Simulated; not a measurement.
## EuP, relaxed from a wurtzite start to space group P-3m1 (read at 0.02 Å)

Method: PBE+U (U_eff = 6 eV on Eu 4f), scalar-relativistic; collinear spin; PAW, 420 eV, Γ-centred 6×6×3 mesh, 0.05 eV Gaussian smearing. The datasets are the program's generated set soft_2.

```cif
data_structure
_symmetry_space_group_name_H-M 'P 1'
_symmetry_Int_Tables_number 1
_cell_length_a 5.1615
_cell_length_b 5.1615
_cell_length_c 11.7370
_cell_angle_alpha 90.000
_cell_angle_beta 90.000
_cell_angle_gamma 120.000
_cell_volume 270.79
loop_
_atom_site_label
_atom_site_type_symbol
_atom_site_fract_x
_atom_site_fract_y
_atom_site_fract_z
_atom_site_occupancy
Eu1 Eu 0.66667 0.33333 0.03027 1
Eu2 Eu 0.33333 0.66667 0.28233 1
P1 P 0.66667 0.33333 0.27932 1
P2 P 0.33333 0.66667 0.03328 1
Eu3 Eu 0.66667 0.33333 0.53027 1
Eu4 Eu 0.33333 0.66667 0.78233 1
P3 P 0.66667 0.33333 0.77932 1
P4 P 0.33333 0.66667 0.53328 1
```

This is a trial structure: such lanthanide and actinide compounds mostly take the rock-salt structure.

Magnetic state: antiferromagnetic, site spin moments Eu 6.77, -6.77; P -0.21, 0.21 μB.

Path: Γ–M–K–Γ–A–L–H–A | L–M | H–K, with Γ = (0.000, 0.000, 0.000), M = (0.500, 0.000, 0.000), K = (0.333, 0.333, 0.000), A = (0.000, 0.000, 1.000), L = (0.500, 0.000, 1.000), H = (0.333, 0.333, 1.000) in reciprocal vectors of the calculation's cell.

The run's cell is 2 times the crystal's primitive cell, to hold the magnetic order, so the bands are folded: in its zone Γ = A, M = L, K = H, which the primitive cell's zone keeps apart.

Q: Is it a metal or an insulator, and if it has a gap, where are the band edges on this path?

A: A metal: bands cross the Fermi level.

Bands as a text map, energy in eV from the Fermi level (dashes), each leg drawn with the same width, + spin up, o spin down, # both:
```
  3.71 |     ######     ####  # ## #     ######     ####  #########        
  3.43 |  ###    ########  #   ####   ###    ########  #    #####  ###  ###
  3.14 |###   ###    ## #   ###########   ###    ## #   ###################
  2.86 |#  ##    ###      ## ##    ##  ##    ###      ## #  #   #     ##   
  2.57 |     ####   #### #               ####   #### #    ##     ##########
  2.29 |         ###    #                    ###    #                #  #  
  2.00 |            ####                        ####               ##    ##
  1.71 |                                                                   
  1.43 |##                  ##      ##                  ##                 
  1.14 |  #                #  #    #  #                #                   
  0.86 |   ##      #####  #    #  #    ##      #####  #            #      #
  0.57 |     ######     ##      ##       ######     ##    #### #### ##  ## 
  0.29 |    # #############             # #############   ##########  ##  #
  0.00 |--##--########-##--#----------##--########-##--#--#########-######-
 -0.29 |##############################################################  ###
 -0.57 |#######   #########################   ############ ####### ########
 -0.86 |###################################################################
 -1.14 |###################################################################
 -1.43 |########################  #########################################
 -1.71 |   ##            ###           ##            ###    #####    ####  
 -2.00 |     ############                ############     ###   #####    ##
 -2.29 |                                                                   
 -2.57 |                                                                   
 -2.86 |                                                                   
 -3.14 |                                                                   
 -3.43 |                                                                   
 -3.71 |                                                                   
 -4.00 |                                                                   
        Γ      M      K      Γ      A      L      H      AL       MH      K
```

For elements this heavy, spin–orbit coupling would shift levels and gaps; it isn't included here. The run wasn't fully tested for a lower electronic state. Site moments are of spin, integrated over atomic spheres. For an f⁶ shell, the formal count of Eu here, Hund's rules give L = S = 3 and J = 0, a non-magnetic ion. Spin-polarised DFT, with or without U, favours a large spin moment instead, a known failure, so moments and magnetic energies here aren't predictions.

Cost: the run behind this (8 atoms in its input, 2 SCF iterations) took 74 s on 2 threads of AMD EPYC 9R45 (Zen 5), with a peak memory of 2.1 GiB. Launch command: `dft run input.yaml --threads 2 --pin off --max-ram 2662MiB --backend cpu --events-out ev --progress --plain --runs-dir out`. The host was shared with other jobs. The program was a development build.
